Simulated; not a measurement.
# Fe started on a Li site in rocksalt LiCl, 64 atoms, charge −1

The calculation used DFT, PBEsol, PAW, plane waves.

Command:

```sh
dft run in.yaml --threads 8 --pin off --max-ram 15200MiB --runs-dir r --events-out ev --progress --plain
```

The input less its lattice and atoms (starting moments on atoms near the defect: 4 μB in all):

```yaml
crystal:
  symmetry: { detect: false }
kpoints:
  mp_grid: { grid: [1, 1, 1], shift: [0.25, 0.25, 0.25] }
hamiltonian:
  xc: pbesol
total_charge: -1
magnetization:
  spin_polarized: true
scf:
  occupations: { method: fermi_dirac, width: 0.01 }
relax:
  f_tol: 0.03
  max_steps: 80
  escape_saddle: false
  adjacent_minimum: "off"
output:
  forces: true
  eigenvalues: true
  populations: true
  charged_corrections: { epsilon: 11 }
```

Start:

```
Cl Li Fe
1.0
    10.13271    0.00000    0.00000
     0.00000   10.13271    0.00000
     0.00000    0.00000   10.13271
Cl Li Fe
32 31 1
Direct
  0.24957 0.00131 0.99882
  0.25291 0.00225 0.50087
  0.24928 0.50133 0.00341
  0.24565 0.50012 0.49847
  0.74848 0.00116 0.99974
  0.74895 0.00063 0.50418
  0.74972 0.50203 0.99686
  0.75038 0.50056 0.50180
  0.00095 0.25152 0.00233
  0.00170 0.25258 0.49994
  0.99819 0.75105 0.00147
  0.00140 0.74971 0.49971
  0.49775 0.25089 0.99860
  0.50065 0.25052 0.49729
  0.49879 0.75042 0.99813
  0.50054 0.74934 0.50026
  0.00182 0.00040 0.24791
  0.00211 0.99966 0.75111
  0.99907 0.49860 0.24936
  0.00415 0.49870 0.74726
  0.49864 0.99973 0.24877
  0.50292 0.00136 0.75209
  0.49852 0.50057 0.25051
  0.50194 0.49998 0.74969
  0.25143 0.25080 0.24927
  0.24908 0.24826 0.74801
  0.25055 0.75352 0.25163
  0.24709 0.75365 0.74954
  0.74772 0.24802 0.24878
  0.75240 0.24888 0.75100
  0.74779 0.74697 0.24716
  0.74867 0.75118 0.75072
  0.99743 0.00001 0.00015
  0.00137 0.99619 0.49877
  0.00063 0.50218 0.99815
  0.99933 0.49676 0.50534
  0.49893 0.00032 0.00184
  0.49720 0.00159 0.50193
  0.49964 0.49844 0.00119
  0.25018 0.25116 0.00193
  0.25014 0.24974 0.50180
  0.25193 0.75028 0.00127
  0.25004 0.74736 0.49838
  0.75303 0.25073 0.99636
  0.74953 0.24874 0.49787
  0.75077 0.74886 0.99852
  0.74640 0.75204 0.50103
  0.25128 0.00340 0.25383
  0.24940 0.99799 0.74848
  0.25101 0.49994 0.24994
  0.24808 0.49994 0.75098
  0.74863 0.00011 0.25135
  0.75044 0.00119 0.75308
  0.74687 0.50020 0.25321
  0.75001 0.50287 0.74725
  0.99810 0.25011 0.24973
  0.99940 0.25213 0.74732
  0.99975 0.74965 0.25010
  0.99935 0.75054 0.75042
  0.49719 0.24691 0.24720
  0.50012 0.24839 0.75273
  0.50157 0.74663 0.25117
  0.49995 0.75015 0.75039
  0.50149 0.49895 0.50476
```

Steps:

```
 step  energy less the first (eV)  largest force component (eV/Å)
start                       0.000                           0.268
    1                      -0.193                           0.122
    2                      -0.253                           0.054
    3                      -0.262                           0.073
    4                      -0.266                           0.089
    5                      -0.280                           0.140
    6                      -0.321                           0.231
    7                      -0.368                           0.165
    8                      -0.439                           0.223
    9                      -0.549                           0.246
   10                      -0.630                           0.123
   11                      -0.658                           0.019
   12                      -0.658                           0.018
```

A structure on the way, about -0.32 eV from the start:

```xyz
64
Lattice="10.1327 0.0000 0.0000 0.0000 10.1327 0.0000 0.0000 0.0000 10.1327" Properties=species:S:1:pos:R:3 pbc="T T T"
Cl    2.5150    0.0019    0.0034
Cl    2.5113   10.1256    5.0695
Cl    2.5132    5.0647    0.0169
Cl    2.5844    5.0706    5.0789
Cl    7.5975   10.1309   10.1316
Cl    7.6031    0.0037    5.0696
Cl    7.6018    5.0672    0.0307
Cl    7.6965    5.0587    4.9991
Cl   10.1235    2.5266   10.1308
Cl    0.0177    2.5243    5.0720
Cl   10.1245    7.6073   10.1309
Cl    0.0114    7.6068    5.0723
Cl    5.0633    2.5197    0.0265
Cl    5.0339    2.5280    5.0440
Cl    5.0603    7.6106    0.0287
Cl    5.0372    7.6069    5.0345
Cl   10.1268   10.1314    2.5229
Cl   10.1279   10.1304    7.6020
Cl    0.0309    5.0642    2.5163
Cl   10.1323    5.0635    7.6075
Cl    5.0643    0.0003    2.5272
Cl    5.0659   10.1283    7.6046
Cl    5.0534    5.0697    2.5873
Cl    5.0235    5.0641    7.7156
Cl    2.5175    2.5271    2.5282
Cl    2.5281    2.5305    7.6050
Cl    2.5145    7.6074    2.5263
Cl    2.5251    7.6025    7.6054
Cl    7.5990    2.5226    2.5325
Cl    7.5825    2.5387    7.5899
Cl    7.5992    7.6040    2.5320
Cl    7.5862    7.5902    7.5941
Li   10.1197    0.0100   10.1142
Li   10.1258    0.0296    5.0702
Li   10.1154    5.0651   10.1032
Li    0.0360    5.1006    5.0267
Li    5.0637    0.0041   10.1279
Li    5.0904   10.1137    5.0564
Li    5.0593    5.0824    0.0478
Li    2.5493    2.5633   10.1164
Li    2.5763    2.5862    5.0393
Li    2.5238    7.5802   10.1280
Li    2.5867    7.5761    5.0920
Li    7.5442    2.5690    0.0181
Li    7.5045    2.6583    5.0877
Li    7.5517    7.5944   10.1255
Li    7.4949    7.4528    5.0613
Li    2.5526    0.0013    2.5401
Li    2.5846    0.0212    7.5764
Li    2.5643    5.0865    2.5964
Li    2.6002    5.0740    7.5579
Li    7.5810   10.1024    2.5690
Li    7.5930   10.1171    7.5703
Li    7.5329    5.0407    2.5575
Li    7.4445    5.0541    7.4121
Li    0.0059    2.5398    2.5770
Li   10.1279    2.5481    7.6037
Li   10.1172    7.5828    2.5637
Li   10.0975    7.5459    7.5834
Li    5.0734    2.6055    2.5899
Li    5.0717    2.6516    7.4726
Li    5.0492    7.5621    2.5749
Li    5.0514    7.4770    7.4685
Fe    5.3623    5.1154    5.3280
```

End:

```
Cl Li Fe
1.0
    10.13271    0.00000    0.00000
     0.00000   10.13271    0.00000
     0.00000    0.00000   10.13271
Cl Li Fe
32 31 1
Direct
  0.24878 0.99923 0.99938
  0.24635 0.99895 0.49857
  0.24581 0.49854 0.99911
  0.23966 0.49858 0.49822
  0.75009 0.00245 0.00235
  0.74990 0.99757 0.50007
  0.74963 0.50027 0.99730
  0.75809 0.48941 0.48849
  0.99883 0.24934 0.99919
  0.99890 0.24643 0.49845
  0.00192 0.75047 0.00229
  0.99714 0.75014 0.50004
  0.49811 0.24642 0.99929
  0.49811 0.24000 0.49843
  0.49972 0.75019 0.99754
  0.48973 0.75723 0.49012
  0.99904 0.99923 0.24915
  0.00201 0.00243 0.75044
  0.99863 0.49851 0.24619
  0.99691 0.50030 0.74996
  0.49819 0.99894 0.24670
  0.49970 0.99761 0.75027
  0.49795 0.49858 0.24012
  0.48816 0.48946 0.75857
  0.24812 0.24841 0.24850
  0.24651 0.24716 0.74936
  0.24686 0.74929 0.24722
  0.24974 0.74933 0.74920
  0.74901 0.24715 0.24684
  0.74905 0.25034 0.74938
  0.74886 0.74933 0.25006
  0.76252 0.76333 0.76289
  0.99942 0.99998 0.99984
  0.99888 0.99909 0.49969
  0.99894 0.49976 0.99926
  0.00164 0.49855 0.49813
  0.49935 0.99919 0.99926
  0.49860 0.00175 0.49892
  0.49762 0.49857 0.00210
  0.24988 0.25022 0.99852
  0.25383 0.25375 0.49943
  0.25074 0.74783 0.99842
  0.24764 0.74445 0.49947
  0.74726 0.25078 0.99838
  0.74399 0.24800 0.49959
  0.75074 0.75176 0.00335
  0.74249 0.74205 0.51096
  0.25008 0.99859 0.25044
  0.25068 0.99867 0.74781
  0.25350 0.49922 0.25374
  0.24707 0.49936 0.74430
  0.74745 0.99872 0.25102
  0.75056 0.00397 0.75093
  0.74392 0.49936 0.24740
  0.74313 0.51116 0.74363
  0.99813 0.25013 0.25020
  0.99808 0.25085 0.74759
  0.99811 0.74790 0.25108
  0.00304 0.75173 0.75106
  0.49903 0.25377 0.25412
  0.49930 0.24811 0.74426
  0.49912 0.74436 0.24807
  0.51069 0.74202 0.74306
  0.56299 0.56092 0.56338
```

The calculation finished and met its thresholds.

Time: 6.9 min of wall time on 8 threads of an EPYC 7R43 processor, on a host shared with other runs; peak host memory 2.8 GiB.

Q: How much energy did the relaxation gain, and which atom moved most?

A: 0.66 eV in 12 steps, from a start with small random displacements; atom 64 (Fe) moved 1.07 Å, the median atom 0.05 Å (drift of the whole cell removed).

The moment started at 4 μB and ended at 2.0 μB; no other spin state is shown. The one k point has no symmetry partners, which can distort the end along one axis.
